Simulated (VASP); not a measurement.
# Fe in VASP: further runs, part 2 of 2

VASP 6.6.1.

## (3) Work function, LDA, collinear spin, ferromagnetic start

The input, INCAR:

```
  PREC = Accurate
  ENCUT = 520
  EDIFF = 1E-6
  ISMEAR = 0
  SIGMA = 0.1
  LREAL = False
  LASPH = True
  NELM = 100
  ALGO = Normal
  ISIF = 2
  LWAVE = False
  LCHARG = True
  ISPIN = 2
  MAGMOM = 3 3 3 3 3 3 3
  LORBIT = 11
  LMAXMIX = 4
  LELF = True
  LVHAR = True
  LVACPOTAV = True
```

The input, KPOINTS:

```
regular mesh
0
Gamma
  12 12 1
```

The input, POSCAR:

```
Fe
1.0
    2.8670000000      0.0000000000      0.0000000000
    0.0000000000      2.8670000000      0.0000000000
    0.0000000000      0.0000000000     22.6010000000
Fe
7
Direct
    0.0000000000      0.0000000000      0.3097208088
    0.5000000000      0.5000000000      0.3731472059
    0.0000000000      0.0000000000      0.4365736029
    0.5000000000      0.5000000000      0.5000000000
    0.0000000000      0.0000000000      0.5634263971
    0.5000000000      0.5000000000      0.6268527941
    0.0000000000      0.0000000000      0.6902791912
```

Potentials or basis: VASP PAW LDA potentials, release 64 (Fe).

Started as:

```console
$ cat potpaw_LDA.64/Fe/POTCAR > POTCAR
$ mpirun -np 1 vasp_std > vasp.out
```

OUTCAR:

```text
PREC = Accurate
   ENCUT = 520
   EDIFF = 1E-6
   ISMEAR = 0
   LREAL = False
   LASPH = True
   NELM = 100
   ISIF = 2
   ISPIN = 2
   LORBIT = 11

 ion  position               nearest neighbor table
   1  0.000  0.000  0.310-   2 2.48   2 2.48   2 2.48   2 2.48   3 2.87
   2  0.500  0.500  0.373-   3 2.48   3 2.48   3 2.48   3 2.48   1 2.48   1 2.48   1 2.48   1 2.48
                             4 2.87
   3  0.000  0.000  0.437-   2 2.48   2 2.48   2 2.48   2 2.48   4 2.48   4 2.48   4 2.48   4 2.48
                             1 2.87   5 2.87
   4  0.500  0.500  0.500-   3 2.48   5 2.48   3 2.48   5 2.48   3 2.48   5 2.48   3 2.48   5 2.48
                             2 2.87   6 2.87
   5  0.000  0.000  0.563-   6 2.48   6 2.48   6 2.48   6 2.48   4 2.48   4 2.48   4 2.48   4 2.48
                             7 2.87   3 2.87
   6  0.500  0.500  0.627-   5 2.48   5 2.48   5 2.48   5 2.48   7 2.48   7 2.48   7 2.48   7 2.48
                             4 2.87
   7  0.000  0.000  0.690-   6 2.48   6 2.48   6 2.48   6 2.48   5 2.87

  LATTYP: Found a simple tetragonal cell.
 ALAT       =     2.8670000000
 C/A-ratio  =     7.8831531217

  Lattice vectors:

 A1 = (   2.8670000000,   0.0000000000,   0.0000000000)
 A2 = (   0.0000000000,   2.8670000000,   0.0000000000)
 A3 = (   0.0000000000,   0.0000000000,  22.6010000000)

Analysis of symmetry for initial positions (statically):
=====================================================================
 Subroutine PRICEL returns:
 Original cell was already a primitive cell.

 Routine SETGRP: Setting up the symmetry group for a
 simple tetragonal supercell.

 Subroutine GETGRP returns: Found 16 space group operations
 (whereof 16 operations were pure point group operations)
 out of a pool of 16 trial point group operations.

The static configuration has the point symmetry D_4h.

Analysis of symmetry for dynamics (positions and initial velocities):
=====================================================================
 Subroutine PRICEL returns:
[... 1221 lines left out ...]
     39       2.6081      0.00000
     40       3.5901      0.00000

 [... further k-points ...]

 spin component 2

 k-point     1 :       0.0000    0.0000    0.0000
  band No.  band energies     occupation
      1      -7.4735      1.00000
      2      -6.5727      1.00000
      3      -5.1844      1.00000
      4      -3.6928      1.00000
      5      -2.7033      1.00000
      6      -2.6575      1.00000
[... 1021 lines left out ...]
     39       4.1536      0.00000
     40       4.8968      0.00000

 [... further k-points ...]

 [bands above 40 left out]

------------------------ aborting loop because EDIFF is reached ----------------------------------------

  FORCE on cell =-STRESS in cart. coord.  units (eV):
  Direction    XX          YY          ZZ          XY          YZ          ZX
  --------------------------------------------------------------------------------------
  -------------------------------------------------------------------------------------
  Total      -13.1067267    -13.1067267     -9.9363100      0.0000000      0.0000000      0.0000000
  in kB     -113.0373021   -113.0373021    -85.6944457      0.0000000      0.0000000      0.0000000
  external PRESSURE =    -103.9230166 kB  Pullay stress =       0.0000000 kB

 VOLUME and BASIS-vectors are now :
 -----------------------------------------------------------------------------
  energy-cutoff  :      520.00
  volume of cell :      185.77
      direct lattice vectors                 reciprocal lattice vectors
     2.867000000  0.000000000  0.000000000     0.348796652  0.000000000  0.000000000
     0.000000000  2.867000000  0.000000000     0.000000000  0.348796652  0.000000000
     0.000000000  0.000000000 22.601000000     0.000000000  0.000000000  0.044245830

 POSITION                                       TOTAL-FORCE (eV/Angst)
 -----------------------------------------------------------------------------------
      0.00000      0.00000      7.00000         0.000000     -0.000000      1.255970
      1.43350      1.43350      8.43350        -0.000000      0.000000     -0.242402
      0.00000      0.00000      9.86700        -0.000000      0.000000      0.184685
      1.43350      1.43350     11.30050        -0.000000      0.000000      0.000000
      0.00000      0.00000     12.73400         0.000000      0.000000     -0.184685
      1.43350      1.43350     14.16750        -0.000000     -0.000000      0.242402
      0.00000      0.00000     15.60100        -0.000000     -0.000000     -1.255970
 -----------------------------------------------------------------------------------
    total drift:                                0.000000     -0.000000     -0.000000

  FREE ENERGIE OF THE ION-ELECTRON SYSTEM (eV)
  ---------------------------------------------------
  free  energy   TOTEN  =       -60.3422728737 eV

  energy  without entropy=      -60.2919992958  energy(sigma->0) =      -60.31713608

 total charge

# of ion       s       p       d       tot
------------------------------------------
    1        0.444   0.306   6.154   6.904
    2        0.470   0.488   6.255   7.213
    3        0.475   0.501   6.230   7.205
    4        0.471   0.502   6.240   7.212
    5        0.475   0.501   6.230   7.205
    6        0.470   0.488   6.255   7.213
    7        0.444   0.306   6.154   6.904
--------------------------------------------------
tot          3.246   3.091  43.519  49.856

 magnetization (x)

# of ion       s       p       d       tot
------------------------------------------
    1        0.007   0.009   2.868   2.884
    2       -0.016  -0.033   2.293   2.245
    3       -0.008  -0.036   2.319   2.275
    4       -0.013  -0.038   2.181   2.129
    5       -0.008  -0.036   2.319   2.275
    6       -0.016  -0.033   2.293   2.245
    7        0.007   0.009   2.868   2.884
--------------------------------------------------
tot         -0.048  -0.158  17.141  16.934
```

Wall time 20 min (1 thread of Intel Xeon Platinum 8259CL at 2.50GHz (Skylake/Cascade Lake), shared host); peak memory 0.44 GiB.

Results:

```
Free energy                                           : -60.3423 eV
Largest force                                         : 1.256 eV/Å
Band gap on the k mesh                                : none (metal or under the smearing width)
Net moment                                            : 17.33 μB per cell
Site moments                                          : Fe +2.88, +2.25, +2.27, +2.13 μB
Valence electrons inside the program's atomic spheres : Fe 6.90, 7.21
```

Forces on the atoms (eV/Å):
```
Fe   0.000  0.000  1.256
Fe   0.000  0.000 -0.242
Fe   0.000  0.000  0.185
Fe   0.000  0.000  0.000
Fe   0.000  0.000 -0.185
Fe   0.000  0.000  0.242
Fe   0.000  0.000 -1.256
```

## (4) Work function, PBEsol, collinear spin, ferromagnetic start

INCAR, as its differences from that of step 3:

```diff
@@ -16,2 +16,3 @@
   LMAXMIX = 4
+  GGA = PS
   LELF = True
```

KPOINTS is that of step 3.

POSCAR is that of step 3.

Potentials or basis: VASP PAW PBE potentials, release 64 (Fe).

Started as:

```console
$ cat potpaw_PBE.64/Fe/POTCAR > POTCAR
$ mpirun -np 1 vasp_std > vasp.out
```

OUTCAR:

```text
PREC = Accurate
   ENCUT = 520
   EDIFF = 1E-6
   ISMEAR = 0
   LREAL = False
   LASPH = True
   NELM = 100
   ISIF = 2
   ISPIN = 2
   LORBIT = 11
   GGA = PS

 ion  position               nearest neighbor table
   1  0.000  0.000  0.310-   2 2.48   2 2.48   2 2.48   2 2.48   3 2.87
   2  0.500  0.500  0.373-   3 2.48   3 2.48   3 2.48   3 2.48   1 2.48   1 2.48   1 2.48   1 2.48
                             4 2.87
   3  0.000  0.000  0.437-   2 2.48   2 2.48   2 2.48   2 2.48   4 2.48   4 2.48   4 2.48   4 2.48
                             1 2.87   5 2.87
   4  0.500  0.500  0.500-   3 2.48   5 2.48   3 2.48   5 2.48   3 2.48   5 2.48   3 2.48   5 2.48
                             2 2.87   6 2.87
   5  0.000  0.000  0.563-   6 2.48   6 2.48   6 2.48   6 2.48   4 2.48   4 2.48   4 2.48   4 2.48
                             7 2.87   3 2.87
   6  0.500  0.500  0.627-   5 2.48   5 2.48   5 2.48   5 2.48   7 2.48   7 2.48   7 2.48   7 2.48
                             4 2.87
   7  0.000  0.000  0.690-   6 2.48   6 2.48   6 2.48   6 2.48   5 2.87

  LATTYP: Found a simple tetragonal cell.
 ALAT       =     2.8670000000
 C/A-ratio  =     7.8831531217

  Lattice vectors:

 A1 = (   2.8670000000,   0.0000000000,   0.0000000000)
 A2 = (   0.0000000000,   2.8670000000,   0.0000000000)
[... 2292 lines left out ...]

 VOLUME and BASIS-vectors are now :
 -----------------------------------------------------------------------------
  energy-cutoff  :      520.00
  volume of cell :      185.77
      direct lattice vectors                 reciprocal lattice vectors
     2.867000000  0.000000000  0.000000000     0.348796652  0.000000000  0.000000000
     0.000000000  2.867000000  0.000000000     0.000000000  0.348796652  0.000000000
     0.000000000  0.000000000 22.601000000     0.000000000  0.000000000  0.044245830

 POSITION                                       TOTAL-FORCE (eV/Angst)
 -----------------------------------------------------------------------------------
      0.00000      0.00000      7.00000         0.000000     -0.000000      0.840620
      1.43350      1.43350      8.43350        -0.000000     -0.000000     -0.315033
      0.00000      0.00000      9.86700         0.000000      0.000000      0.121591
      1.43350      1.43350     11.30050        -0.000000      0.000000      0.000000
      0.00000      0.00000     12.73400        -0.000000      0.000000     -0.121591
      1.43350      1.43350     14.16750        -0.000000      0.000000      0.315033
      0.00000      0.00000     15.60100        -0.000000      0.000000     -0.840620
 -----------------------------------------------------------------------------------
    total drift:                                0.000000     -0.000000     -0.000000

  FREE ENERGIE OF THE ION-ELECTRON SYSTEM (eV)
  ---------------------------------------------------
  free  energy   TOTEN  =       -59.1215807067 eV

  energy  without entropy=      -59.0830878042  energy(sigma->0) =      -59.10233426

 total charge

# of ion       s       p       d       tot
------------------------------------------
    1        0.446   0.318   6.119   6.883
    2        0.470   0.498   6.237   7.206
    3        0.475   0.510   6.213   7.198
    4        0.471   0.511   6.221   7.203
    5        0.475   0.510   6.213   7.198
    6        0.470   0.498   6.237   7.206
    7        0.446   0.318   6.119   6.883
--------------------------------------------------
tot          3.254   3.164  43.358  49.776

 magnetization (x)

# of ion       s       p       d       tot
------------------------------------------
    1        0.009  -0.001   2.970   2.978
    2       -0.019  -0.048   2.426   2.358
    3       -0.011  -0.053   2.478   2.414
    4       -0.017  -0.056   2.384   2.310
    5       -0.011  -0.053   2.478   2.414
    6       -0.019  -0.048   2.426   2.358
    7        0.009  -0.001   2.970   2.978
--------------------------------------------------
tot         -0.061  -0.260  18.131  17.810
```

It took 19 min on 1 thread of Intel Xeon Platinum 8259CL at 2.50GHz (Skylake/Cascade Lake), shared host; peak memory 0.54 GiB.

What came out:

```
Free energy                                           : -59.1216 eV
Largest force                                         : 0.841 eV/Å
Band gap on the k mesh                                : none (metal or under the smearing width)
Net moment                                            : 18.10 μB per cell
Site moments                                          : Fe +2.98, +2.36, +2.41, +2.31 μB
Valence electrons inside the program's atomic spheres : Fe 6.88, 7.21, 7.20
```

Forces on the atoms (eV/Å):
```
Fe   0.000  0.000  0.841
Fe   0.000  0.000 -0.315
Fe   0.000  0.000  0.122
Fe   0.000  0.000  0.000
Fe   0.000  0.000 -0.122
Fe   0.000  0.000  0.315
Fe   0.000  0.000 -0.841
```

Caveat: the PAW data sets were made with another functional, which shifts forces and pressure a little.

## (5) Work function, r2SCAN, collinear spin, ferromagnetic start

The input, INCAR:

```
SYSTEM = Fe
PREC = Accurate ; ENCUT = 520
EDIFF = 1E-6 ; ISMEAR = 0
SIGMA = 0.1 ; LREAL = .FALSE.
LASPH = .TRUE. ; NELM = 100
ALGO = Normal ; ISIF = 2
LWAVE = .FALSE. ; LCHARG = .TRUE.
ISPIN = 2 ; MAGMOM = 3 3 3 3 3 3 3
LORBIT = 11 ; LMAXMIX = 4
METAGGA = R2SCAN ; LMIXTAU = .TRUE.
LELF = .TRUE. ; LVHAR = .TRUE.
LVACPOTAV = .TRUE.
```

The input, KPOINTS:

```
regular mesh
0
G
  12 12 1
  0 0 0
```

POSCAR is that of step 4.

Potentials or basis: VASP PAW PBE potentials, release 64 (Fe).

Started as:

```console
$ cat potpaw_PBE.64/Fe/POTCAR > POTCAR
$ mpirun -np 1 vasp_std > vasp.out
```

OUTCAR:

```text
SYSTEM = Fe
   PREC = Accurate
   ENCUT = 520
   EDIFF = 1E-6
   ISMEAR = 0
   LREAL = .FALSE.
   LASPH = .TRUE.
   NELM = 100
   ISIF = 2
   ISPIN = 2
   LORBIT = 11
   METAGGA = R2SCAN

 ion  position               nearest neighbor table
   1  0.000  0.000  0.310-   2 2.48   2 2.48   2 2.48   2 2.48   3 2.87
   2  0.500  0.500  0.373-   3 2.48   3 2.48   3 2.48   3 2.48   1 2.48   1 2.48   1 2.48   1 2.48
                             4 2.87
   3  0.000  0.000  0.437-   2 2.48   2 2.48   2 2.48   2 2.48   4 2.48   4 2.48   4 2.48   4 2.48
                             1 2.87   5 2.87
   4  0.500  0.500  0.500-   3 2.48   5 2.48   3 2.48   5 2.48   3 2.48   5 2.48   3 2.48   5 2.48
                             2 2.87   6 2.87
   5  0.000  0.000  0.563-   6 2.48   6 2.48   6 2.48   6 2.48   4 2.48   4 2.48   4 2.48   4 2.48
                             7 2.87   3 2.87
   6  0.500  0.500  0.627-   5 2.48   5 2.48   5 2.48   5 2.48   7 2.48   7 2.48   7 2.48   7 2.48
                             4 2.87
   7  0.000  0.000  0.690-   6 2.48   6 2.48   6 2.48   6 2.48   5 2.87

  LATTYP: Found a simple tetragonal cell.
 ALAT       =     2.8670000000
 C/A-ratio  =     7.8831531217

  Lattice vectors:
[... 2294 lines left out ...]
  external PRESSURE =     -23.6314923 kB  Pullay stress =       0.0000000 kB

 VOLUME and BASIS-vectors are now :
 -----------------------------------------------------------------------------
  energy-cutoff  :      520.00
  volume of cell :      185.77
      direct lattice vectors                 reciprocal lattice vectors
     2.867000000  0.000000000  0.000000000     0.348796652  0.000000000  0.000000000
     0.000000000  2.867000000  0.000000000     0.000000000  0.348796652  0.000000000
     0.000000000  0.000000000 22.601000000     0.000000000  0.000000000  0.044245830

 POSITION                                       TOTAL-FORCE (eV/Angst)
 -----------------------------------------------------------------------------------
      0.00000      0.00000      7.00000         0.000000     -0.000000      0.429649
      1.43350      1.43350      8.43350         0.000000      0.000000     -0.431655
      0.00000      0.00000      9.86700         0.000000      0.000000     -0.004889
      1.43350      1.43350     11.30050        -0.000000      0.000000      0.000000
      0.00000      0.00000     12.73400         0.000000      0.000000      0.004889
      1.43350      1.43350     14.16750        -0.000000     -0.000000      0.431655
      0.00000      0.00000     15.60100         0.000000     -0.000000     -0.429649
 -----------------------------------------------------------------------------------
    total drift:                                0.000000     -0.000000      0.000000

  FREE ENERGIE OF THE ION-ELECTRON SYSTEM (eV)
  ---------------------------------------------------
  free  energy   TOTEN  =       -98.0933227301 eV

  energy  without entropy=      -98.0706116953  energy(sigma->0) =      -98.08196721

 total charge

# of ion       s       p       d       tot
------------------------------------------
    1        0.455   0.360   6.038   6.854
    2        0.477   0.534   6.192   7.204
    3        0.480   0.545   6.175   7.199
    4        0.477   0.547   6.172   7.197
    5        0.480   0.545   6.175   7.199
    6        0.477   0.534   6.192   7.204
    7        0.455   0.360   6.038   6.854
--------------------------------------------------
tot          3.302   3.427  42.983  49.712

 magnetization (x)

# of ion       s       p       d       tot
------------------------------------------
    1        0.022  -0.040   3.218   3.200
    2       -0.011  -0.098   2.804   2.695
    3       -0.007  -0.107   2.846   2.732
    4       -0.012  -0.112   2.838   2.714
    5       -0.007  -0.107   2.846   2.732
    6       -0.011  -0.098   2.804   2.695
    7        0.022  -0.040   3.218   3.200
--------------------------------------------------
tot         -0.005  -0.601  20.574  19.968
```

It took 73 min on 1 thread of AMD EPYC 9R45 (Zen 5), shared host; peak memory 0.59 GiB.

What came out:

| Property | Result |
| --- | --- |
| Free energy | -98.0933 eV |
| Largest force | 0.432 eV/Å |
| Band gap on the k mesh | none (metal or under the smearing width) |
| Net moment | 19.77 μB per cell |
| Site moments | Fe +3.20, +2.69, +2.73, +2.71 μB |
| Valence electrons inside the program's atomic spheres | Fe 6.85, 7.20 |

Forces on the atoms (eV/Å):
```
Fe   0.000  0.000  0.430
Fe   0.000  0.000 -0.432
Fe   0.000  0.000 -0.005
Fe   0.000  0.000  0.000
Fe   0.000  0.000  0.005
Fe   0.000  0.000  0.432
Fe   0.000  0.000 -0.430
```

Caveat: the PAW data sets were made with another functional, which shifts forces and pressure a little.

## (6) The runs side by side

| level | potentials or basis | gap on the mesh (eV) | moment (μB) | largest force (eV/Å) |
| --- | --- | --- | --- | --- |
| PBE | VASP PAW PBE potentials, release 64 (Fe) | none | 18.10 | 0.45 |
| LDA | VASP PAW LDA potentials, release 64 (Fe) | none | 17.33 | 1.26 |
| PBEsol | VASP PAW PBE potentials, release 64 (Fe) | none | 18.10 | 0.84 |
| r2SCAN | VASP PAW PBE potentials, release 64 (Fe) | none | 19.77 | 0.43 |

Alike in all rows: task work function; spin collinear, ferromagnetic start; cell as given; k mesh 12 × 12 × 1; cutoff (eV) 520; smearing gaussian 0.1 eV.

Caveats: the PAW data sets were made with another functional, which shifts forces and pressure a little (some runs).

Absolute energies hang on the potentials; compare differences alone.
